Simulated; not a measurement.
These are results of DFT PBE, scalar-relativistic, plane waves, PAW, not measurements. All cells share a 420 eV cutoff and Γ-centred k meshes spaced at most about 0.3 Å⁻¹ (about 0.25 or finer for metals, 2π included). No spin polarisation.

Temperature and zero-point effects are left out.

Compare these two cells of BeZn5Te6, each relaxed at this level.

A.

Space group P4/mmm (No. 123). a = 4.019 Å, b = 4.019 Å, c = 17.592 Å, α = 90.00°, β = 90.00°, γ = 90.00°
| atom | site | symmetry | x | y | z |
| --- | --- | --- | --- | --- | --- |
| Be | 1c | 4/mmm | 0.5000 | 0.5000 | 0.0000 |
| Zn | 2g | 4mm | 0.0000 | 0.0000 | 0.8360 |
| Zn | 2h | 4mm | 0.5000 | 0.5000 | 0.3387 |
| Zn | 1b | 4/mmm | 0.0000 | 0.0000 | 0.5000 |
| Te | 1a | 4/mmm | 0.0000 | 0.0000 | 0.0000 |
| Te | 2h | 4mm | 0.5000 | 0.5000 | 0.1424 |
| Te | 2g | 4mm | 0.0000 | 0.0000 | 0.3213 |
| Te | 1d | 4/mmm | 0.5000 | 0.5000 | 0.5000 |

B.

Space group P-3m1 (No. 164). a = 4.028 Å, b = 4.028 Å, c = 19.846 Å, α = 90.00°, β = 90.00°, γ = 120.00°
| atom | site | symmetry | x | y | z |
| --- | --- | --- | --- | --- | --- |
| Be | 1b | -3m. | 0.0000 | 0.0000 | 0.5000 |
| Zn | 2d | 3m. | 0.3333 | 0.6667 | 0.8310 |
| Zn | 2d | 3m. | 0.6667 | 0.3333 | 0.6629 |
| Zn | 1a | -3m. | 0.0000 | 0.0000 | 0.0000 |
| Te | 2c | 3m. | 0.0000 | 0.0000 | 0.7450 |
| Te | 2d | 3m. | 0.3333 | 0.6667 | 0.5729 |
| Te | 2d | 3m. | 0.3333 | 0.6667 | 0.0850 |

**Question.** Which arrangement of the elements on these sites is preferred, and by what margin?

**Answer.** They are level within the accuracy (6 meV/atom apart, with A the lower in these runs). The two share one framework of sites and differ in which element sits where. A has Be and Zn ordered on rock salt sites, space group P4/mmm (No. 123), 23.7 Å³/atom and no gap on its mesh; B has Be and Zn ordered on rock salt sites, space group P-3m1 (No. 164), 23.2 Å³/atom and no gap. Counting Te atoms around Be and Zn (those within 1.25 times the shortest such distance or 1.15 times the sum of covalent radii; a plus sign parts nearer from farther groups; a slash parts the counts of unlike sites), A has Be 2+4, Zn 4+2/5+1/6 and B has Be 6, Zn 6. Both come from invented guesses. The lowest form computed isn't among them: it has Be and Zn ordered on zinc blende sites, space group P-4m2 (No. 115), 28.3 Å³/atom and lies 0.32 eV/atom below the best shown.

The k mesh leaves some 4 meV/atom of noise in the energy of each metallic cell. These runs have no spin–orbit coupling, which can matter for Te. Cells relaxed within their symmetry can be saddle points.
